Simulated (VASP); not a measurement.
AgAu:

```xyz
4
Lattice="0.0000 2.8337 2.8337 2.8337 0.0000 2.8337 2.8337 2.8337 0.0000" Properties=species:S:1:pos:R:3 pbc="T T T"
Ag    2.8337    2.8337    2.8337
Ag    4.2506    4.2506    4.2506
Au    0.0000    0.0000    0.0000
Au    1.4169    1.4169    1.4169
```

The cell was built by a generator and needn't be a form met in nature.

```yaml
Program: VASP 6.6.1
Task: relaxation of cell and atoms
Functional: LDA
Potentials_or_basis: VASP PAW LDA potentials, release 64 (Ag, Au)
Cutoff: 600 eV
k_mesh: 8 × 8 × 8
Occupations: methfessel-paxton, width 0.2 eV
Spin: no spin polarisation
```

At the start: pressure 163.2 GPa; volume 11.38 Å³/atom.

**Question.** Where does the relaxation end?

**Answer.** Over 11 steps the energy falls by 1730.3 meV/atom and the volume is 16.42 Å³/atom (+44.3 %); space group Fd-3m (No. 227, to 0.05 Å).

The path:
| step | energy change (eV) | largest force (eV/Å) | pressure (GPa) | volume (Å³) |
| --- | --- | --- | --- | --- |
| 1 | 0.0000 | 0.0000 | 163.22 | 45.51 |
| 2 | 3.0981 | 0.0000 | -9.79 | 172.49 |
| 3 | 0.8774 | 0.0000 | -13.10 | 140.35 |
| 4 | -1.4769 | 0.0000 | -17.78 | 115.79 |
| 5 | -6.3990 | 0.0000 | -14.97 | 75.27 |
| 6 | -6.5166 | 0.0000 | 22.32 | 59.15 |
| 7 | -6.8965 | 0.0000 | -4.14 | 67.52 |
| 8 | -6.9211 | 0.0000 | 0.38 | 65.51 |
| 9 | -6.9206 | 0.0000 | -0.72 | 65.96 |
| 10 | -6.9206 | 0.0000 | 0.74 | 65.36 |
| 11 | -6.9212 | 0.0000 | -0.01 | 65.66 |

Final structure:
```xyz
4
Lattice="0.0000 3.2021 3.2021 3.2021 0.0000 3.2021 3.2021 3.2021 0.0000" Properties=species:S:1:pos:R:3 pbc="T T T"
Ag    3.2021    3.2021    3.2021
Ag    4.8031    4.8031    4.8031
Au    0.0000    0.0000    0.0000
Au    1.6010    1.6010    1.6010
```

Caveat: the volume moved by over 15 % at a fixed basis, so the end points are rough.

Cost: the LDA cell relaxation behind this (4 atoms in its input) needed 2.2 min (wall time) on one MPI rank of Intel Xeon 6975P-C (Granite Rapids). The command was `mpirun -np 1 vasp_std > vasp.out`. The host was shared, so the time is rough.
